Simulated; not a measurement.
A simulated pattern of a form of TaH. Kinematic powder pattern with Cu Kα radiation (1.5418 Å), neutral-atom form factors and the Lorentz–polarisation factor, no thermal motion; peaks from 8° to 90° over 1 % of the strongest.

```csv
2θ (°),d (Å),I (%)
36.61,2.454,100
36.84,2.440,24
37.19,2.417,24
52.14,1.754,9.1
53.35,1.717,17
65.54,1.424,9.4
65.78,1.420,9.3
66.21,1.411,18
66.68,1.403,18
77.84,1.227,11
78.38,1.220,2.8
79.25,1.209,2.8
88.28,1.107,8.7
```

The cell is a computed one, relaxed with DFT PBE, scalar-relativistic, plane waves, PAW, from a structure search; it needn't be the ground state.

Problem. Give the space group, the cell and the sites.

Solution. Space group Cccm (No. 66), orthorhombic, a = 3.508 Å, b = 4.835 Å, c = 4.880 Å. Around Ta lie 4 H at 1.93 Å and 8 Ta at 2.99–3.01 Å; H has 4 Ta at 1.93 Å.

```cif
data_structure
_symmetry_space_group_name_H-M 'Cccm'
_symmetry_Int_Tables_number 66
_cell_length_a 3.5082
_cell_length_b 4.8351
_cell_length_c 4.8801
_cell_angle_alpha 90.000
_cell_angle_beta 90.000
_cell_angle_gamma 90.000
_cell_volume 82.78
loop_
_atom_site_label
_atom_site_type_symbol
_atom_site_symmetry_multiplicity
_atom_site_Wyckoff_symbol
_atom_site_fract_x
_atom_site_fract_y
_atom_site_fract_z
_atom_site_occupancy
Ta1 Ta 4 f 0.25000 0.25000 0.50000 1
H1 H 4 a 0.00000 0.00000 0.75000 1
```

This is the computed cell; others can give like lines, and the light atoms scatter too little for the pattern to fix their sites.

One of the runs behind this, the PBE cell relaxation (4 atoms in its input), took 46 s on one thread of AMD EPYC 7R43 (Zen 3), with a peak memory of 0.48 GiB. Command: `dft run input.yaml --threads 1 --pin off --max-ram 2560MiB --backend cpu --events-out ev --progress --plain --runs-dir out`. The host was shared, so the time is rough. The program was a development build.
